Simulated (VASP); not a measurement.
# VN in VASP: relaxation of the atoms with PBE

Aim: the relaxation of the atoms of VN with PBE.

Everything below comes from runs of VASP 6.6.1. Logs are shortened: lines on timing, memory, paths and dates and some standing lists are left out, and cuts for length are marked.

## 1. Starting point

The cell holds a slab with vacuum, 12 atoms: a = 2.912 Å, b = 2.912 Å, c = 24.297 Å, α = 90.00°, β = 90.00°, γ = 90.00°.

The cell was built by a generator and needn't be a form met in nature.

## 2. Relaxation of the atoms, PBE

The input, INCAR:

```
SYSTEM = VN
  PREC = Accurate
  ENCUT = 520
  EDIFF = 1E-6
  ISMEAR = 1
  SIGMA = 0.1
  LREAL = .FALSE.
  LASPH = .TRUE.
  NELM = 120
  ALGO = Fast
  ISIF = 2
  LWAVE = .FALSE.
  LCHARG = .FALSE.
  LDIPOL = .TRUE.
  IDIPOL = 3
  DIPOL = 0.5 0.5 0.500
  GGA = PE
  IBRION = 2
  NSW = 90
  EDIFFG = -0.01
  KPAR = 4
```

The input, KPOINTS:

```
Automatic mesh
0
G
  13 13 1
  0 0 0
```

The input, POSCAR:

```
VN
1.0
    2.9124880100      0.0000000000      0.0000000000
    0.0000000000      2.9124880100      0.0000000000
    0.0000000000      0.0000000000     24.2972000000
V N
6 6
Direct
    0.0000000000      0.0000000000      0.2880990400
    0.5000000000      0.5000000000      0.3728594200
    0.0000000000      0.0000000000      0.4576198100
    0.5000000000      0.5000000000      0.5423801900
    0.0000000000      0.0000000000      0.6271405800
    0.5000000000      0.5000000000      0.7119009600
    0.5000000000      0.5000000000      0.2880990400
    0.0000000000      0.0000000000      0.3728594200
    0.5000000000      0.5000000000      0.4576198100
    0.0000000000      0.0000000000      0.5423801900
    0.5000000000      0.5000000000      0.6271405800
    0.0000000000      0.0000000000      0.7119009600
```

Potentials or basis: VASP PAW PBE potentials, release 64 (V_sv, N).

Run with:

```bash
$ cat potpaw_PBE.64/V_sv/POTCAR potpaw_PBE.64/N/POTCAR > POTCAR
$ mpirun -np 4 vasp_std > vasp.out
```

OUTCAR:

```text
SYSTEM = VN
   PREC = Accurate
   ENCUT = 520
   EDIFF = 1E-6
   ISMEAR = 1
   LREAL = .FALSE.
   LASPH = .TRUE.
   NELM = 120
   ISIF = 2
   GGA = PE
   IBRION = 2
   NSW = 90
   EDIFFG = -0.01

 ion  position               nearest neighbor table
   1  0.000  0.000  0.288-   8 2.06   7 2.06   7 2.06   7 2.06   7 2.06   2 2.91   2 2.91   2 2.91
                             2 2.91
   2  0.500  0.500  0.373-   7 2.06   8 2.06   8 2.06   8 2.06   8 2.06   9 2.06   1 2.91   1 2.91
                             1 2.91   1 2.91   3 2.91   3 2.91   3 2.91   3 2.91
   3  0.000  0.000  0.458-  10 2.06   9 2.06   9 2.06   9 2.06   9 2.06   8 2.06   4 2.91   4 2.91
                             4 2.91   4 2.91   2 2.91   2 2.91   2 2.91   2 2.91
   4  0.500  0.500  0.542-   9 2.06  10 2.06  10 2.06  10 2.06  10 2.06  11 2.06   3 2.91   3 2.91
                             3 2.91   3 2.91   5 2.91   5 2.91   5 2.91   5 2.91
   5  0.000  0.000  0.627-  12 2.06  11 2.06  11 2.06  11 2.06  11 2.06  10 2.06   6 2.91   6 2.91
                             6 2.91   6 2.91   4 2.91   4 2.91   4 2.91   4 2.91
   6  0.500  0.500  0.712-  11 2.06  12 2.06  12 2.06  12 2.06  12 2.06   5 2.91   5 2.91   5 2.91
                             5 2.91
   7  0.500  0.500  0.288-   2 2.06   1 2.06   1 2.06   1 2.06   1 2.06
   8  0.000  0.000  0.373-   1 2.06   2 2.06   2 2.06   2 2.06   2 2.06   3 2.06
   9  0.500  0.500  0.458-   4 2.06   3 2.06   3 2.06   3 2.06   3 2.06   2 2.06
  10  0.000  0.000  0.542-   3 2.06   4 2.06   4 2.06   4 2.06   4 2.06   5 2.06
  11  0.500  0.500  0.627-   6 2.06   5 2.06   5 2.06   5 2.06   5 2.06   4 2.06
  12  0.000  0.000  0.712-   5 2.06   6 2.06   6 2.06   6 2.06   6 2.06

  LATTYP: Found a simple tetragonal cell.
 ALAT       =     2.9124880100
 C/A-ratio  =     8.3424206097

  Lattice vectors:

 A1 = (   2.9124880100,   0.0000000000,   0.0000000000)
 A2 = (   0.0000000000,   2.9124880100,   0.0000000000)
 A3 = (   0.0000000000,   0.0000000000,  24.2972000000)

Analysis of symmetry for initial positions (statically):
=====================================================================
 Subroutine PRICEL returns:
 Original cell was already a primitive cell.

 Routine SETGRP: Setting up the symmetry group for a
 simple tetragonal supercell.

 Subroutine GETGRP returns: Found 16 space group operations
 (whereof  8 operations were pure point group operations)
 out of a pool of 16 trial point group operations.

The static configuration has the point symmetry C_4v.
 The point group associated with its full space group is D_4h.

Analysis of symmetry for dynamics (positions and initial velocities):
=====================================================================
[... 167 lines left out ...]
  volume of cell :      206.10
 maximum number of plane-waves:      5611
 NGX is ok and might be reduce to    24
   NGX = 11   NGY = 11   NGZ = 91

--------------------------------------- Ionic step        1  -------------------------------------------

 number of electron     108.0000021 magnetization

 Free energy of the ion-electron system (eV)
  ---------------------------------------------------
  ext. energy  EPLUGINS =         0.00000000
  ---------------------------------------------------
  free energy    TOTEN  =      -114.43329431 eV

  energy without entropy =     -114.43781575  energy(sigma->0) =     -114.43480146

------------------------ aborting loop because EDIFF is reached ----------------------------------------

  FORCE on cell =-STRESS in cart. coord.  units (eV):
  Direction    XX          YY          ZZ          XY          YZ          ZX
  --------------------------------------------------------------------------------------
  -------------------------------------------------------------------------------------
  Total       -5.9945574     -5.9945574     -3.3359643      0.0000000      0.0000000     -0.0000000
  in kB      -46.5997069    -46.5997069    -25.9326831      0.0000000      0.0000000     -0.0000000
  external PRESSURE =     -39.7106989 kB  Pullay stress =       0.0000000 kB
[... 119 lines left out ...]
  FREE ENERGIE OF THE ION-ELECTRON SYSTEM (eV)
  ---------------------------------------------------
  free  energy   TOTEN  =      -115.0318430310 eV

  energy  without entropy=     -115.0304834711  energy(sigma->0) =     -115.03138984

 dipolmoment           0.000000      0.000000      0.000000 electrons x Angstroem

[... ionic steps 4 to 16 ...]

--------------------------------------- Ionic step       17  -------------------------------------------

 number of electron     108.0000036 magnetization

------------------------ aborting loop because EDIFF is reached ----------------------------------------
[... 87 lines left out ...]
--------------------------------------- Ionic step       19  -------------------------------------------

 number of electron     108.0000038 magnetization

 dipolmoment           0.000000      0.000000     -0.000000 electrons x Angstroem

 Free energy of the ion-electron system (eV)
  ---------------------------------------------------
  ext. energy  EPLUGINS =         0.00000000
  ---------------------------------------------------
  free energy    TOTEN  =      -115.15703346 eV

  energy without entropy =     -115.15116935  energy(sigma->0) =     -115.15507876

 E-fermi :   4.1247     XC(G=0):  -7.6659

 val. band max:        4.1207181669   @ k =   0.3846   0.0769   0.0000
 cond. band min:       4.1270779195   @ k =   0.0769   0.0000   0.0000
 fundamental gap:      0.0063597526
 Fermi energy:         4.1246885254

 k-point     1 :       0.0000    0.0000    0.0000
  band No.  band energies     occupation
      1     -61.2548      2.00000
      2     -61.1750      2.00000
      3     -61.1441      2.00000
      4     -61.1424      2.00000
      5     -61.0528      2.00000
      6     -61.0524      2.00000
[... 1597 lines left out ...]
     63       5.4260     -0.00000
     64       5.4609     -0.00000

 [... further k-points ...]

------------------------ aborting loop because EDIFF is reached ----------------------------------------

 vacuum level on the upper side and lower side of the slab       (xc-potential included)        -0.090        -0.090

  FORCE on cell =-STRESS in cart. coord.  units (eV):
  Direction    XX          YY          ZZ          XY          YZ          ZX
  --------------------------------------------------------------------------------------
  -------------------------------------------------------------------------------------
  Total       -8.7077607     -8.7077607     -0.0885612      0.0000000      0.0000000      0.0000000
  in kB      -67.6912523    -67.6912523     -0.6884452      0.0000000      0.0000000      0.0000000
  external PRESSURE =     -45.3569833 kB  Pullay stress =       0.0000000 kB
[... 27 lines left out ...]
  FREE ENERGIE OF THE ION-ELECTRON SYSTEM (eV)
  ---------------------------------------------------
  free  energy   TOTEN  =      -115.1570334589 eV

  energy  without entropy=     -115.1511693536  energy(sigma->0) =     -115.15507876

 reached required accuracy - stopping structural energy minimisation

 vacuum level on the upper side and lower side of the slab         7.898         7.898
```

CONTCAR:

```text
VN
   1.00000000000000
     2.9124880100000001    0.0000000000000000    0.0000000000000000
     0.0000000000000000    2.9124880100000001    0.0000000000000000
     0.0000000000000000    0.0000000000000000   24.2972000000000001
  V               N
     6     6
Direct
     1.0000000000000000    0.0000000000000000    0.2926523362331114
     0.5000000000000000    0.5000000000000000    0.3686126762041286
     0.0000000000000000    0.0000000000000000    0.4613512389850625
     0.5000000000000000    0.5000000000000000    0.5386487610149375
     0.0000000000000000    0.0000000000000000    0.6313873237958713
     0.5000000000000000    0.5000000000000000    0.7073476637668882
     0.5000000000000000    0.5000000000000000    0.2813329650110842
     0.0000000000000000    0.0000000000000000    0.3721932212239255
     0.5000000000000000    0.5000000000000000    0.4554284635495921
     1.0000000000000000    0.0000000000000000    0.5445715364504080
     0.5000000000000000    0.5000000000000000    0.6278067787760746
     0.0000000000000000    1.0000000000000000    0.7186670349889156

  0.00000000E+00  0.00000000E+00  0.00000000E+00
  0.00000000E+00  0.00000000E+00  0.00000000E+00
  0.00000000E+00  0.00000000E+00  0.00000000E+00
  0.00000000E+00  0.00000000E+00  0.00000000E+00
  0.00000000E+00  0.00000000E+00  0.00000000E+00
  0.00000000E+00  0.00000000E+00  0.00000000E+00
  0.00000000E+00  0.00000000E+00  0.00000000E+00
  0.00000000E+00  0.00000000E+00  0.00000000E+00
  0.00000000E+00  0.00000000E+00  0.00000000E+00
  0.00000000E+00  0.00000000E+00  0.00000000E+00
  0.00000000E+00  0.00000000E+00  0.00000000E+00
  0.00000000E+00  0.00000000E+00  0.00000000E+00
```

Run time: 20 min. Hardware: 4 MPI ranks of Intel Xeon 6975P-C (Granite Rapids), shared host; peak memory 0.54 GiB.

Results:

- Free energy: -115.1570 eV
- Energy gained by relaxing: 60.3 meV/atom
- Ionic steps: 19
- Band gap on the k mesh: none (metal or under the smearing width)

Forces on the atoms (eV/Å):
```
V    0.000  0.000  0.000
V    0.000  0.000 -0.001
V    0.000  0.000  0.002
V    0.000  0.000 -0.002
V    0.000  0.000  0.001
V    0.000  0.000  0.000
N    0.000  0.000  0.001
N    0.000  0.000 -0.002
N    0.000  0.000  0.000
N    0.000  0.000  0.000
N    0.000  0.000  0.002
N    0.000  0.000 -0.001
```

The path:
| step | energy change (eV) | largest force (eV/Å) | pressure (GPa) |
| --- | --- | --- | --- |
| 1 | 0.0000 | 2.5103 | -3.97 |
| 2 | -0.5946 | 0.5762 | -3.07 |
| 3 | -0.5985 | 0.7622 | -2.92 |
| 4 | -0.6695 | 0.3332 | -3.32 |
| 5 | -0.6965 | 0.2427 | -3.74 |
| 6 | -0.7127 | 0.1284 | -3.74 |
| 7 | -0.7155 | 0.1322 | -3.73 |
| 8 | -0.7179 | 0.0811 | -3.76 |
| 9 | -0.7187 | 0.0990 | -3.78 |
| 10 | -0.7202 | 0.0822 | -3.96 |
| 11 | -0.7205 | 0.0903 | -4.06 |
| 12 | -0.7218 | 0.0579 | -4.17 |
| 13 | -0.7227 | 0.0527 | -4.29 |
| 14 | -0.7230 | 0.0848 | -4.53 |
| 15 | -0.7231 | 0.0718 | -4.44 |
| 16 | -0.7236 | 0.0201 | -4.50 |
| 17 | -0.7237 | 0.0259 | -4.54 |
| 18 | -0.7237 | 0.0272 | -4.54 |
| 19 | -0.7237 | 0.0023 | -4.54 |

Final structure:
```
V N
1.0
     2.91249    0.00000    0.00000
     0.00000    2.91249    0.00000
     0.00000    0.00000   24.29720
V N
6 6
Direct
  0.00000 0.00000 0.29265
  0.50000 0.50000 0.36861
  0.00000 0.00000 0.46135
  0.50000 0.50000 0.53865
  0.00000 0.00000 0.63139
  0.50000 0.50000 0.70735
  0.50000 0.50000 0.28133
  0.00000 0.00000 0.37219
  0.50000 0.50000 0.45543
  0.00000 0.00000 0.54457
  0.50000 0.50000 0.62781
  0.00000 0.00000 0.71867
```

Levels at points of the mesh, in eV from the Fermi level:
| k point | band 52 | band 53 | band 54 | band 55 | band 56 | band 57 |
| --- | --- | --- | --- | --- | --- | --- |
| (0.00, 0.00, 0.00) | -2.08 | -1.64 | -1.46 | -1.23 | -1.23 | -0.40 |

Caveat: the run has no spin polarisation. With open d or f shells a metallic result of PBE can be an artefact of self-interaction; +U or a hybrid may open a gap.
